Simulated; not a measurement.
FeF2: is the k mesh converged?

FeF2 in an antiferromagnetic state, in a typed cell, not relaxed.

```
CELL_PARAMETERS angstrom
4.70000 0.00000 0.00000
0.00000 4.70000 0.00000
0.00000 0.00000 3.31000
ATOMIC_POSITIONS crystal
Fe 0.00000 0.00000 0.00000
Fe 0.50000 0.50000 0.50000
F 0.30000 0.30000 0.00000
F 0.70000 0.70000 0.00000
F 0.80000 0.20000 0.50000
F 0.20000 0.80000 0.50000
```

Computed with an electronic-structure code (plane-wave DFT, scalar-relativistic): PBE; norm-conserving at 1320 eV; k mesh 6×6×9; fixed occupations; collinear spin from start moments 4.0, -4.0, 0.0, 0.0, 0.0, 0.0 μB (atoms as listed). Phonons (finite displacements) are harmonic and in cm⁻¹; i marks an unstable mode. Zone-centre lists hold the optical modes without the non-analytic term.

At 12.19 Å³ an atom it gives top Γ mode (cm⁻¹) 473; lowest Γ mode (cm⁻¹) 66.

Repeat on 7×7×10. Do the numbers hold?


| k mesh | cutoff (eV) | volume (Å³/atom) | top Γ mode (cm⁻¹) | lowest Γ mode (cm⁻¹) |
| --- | --- | --- | --- | --- |
| 7×7×10 | 1320 | 12.19 | 473 | 66 |

Yes: these numbers hold within 1 %, and no mode moves by more than 1 cm⁻¹.
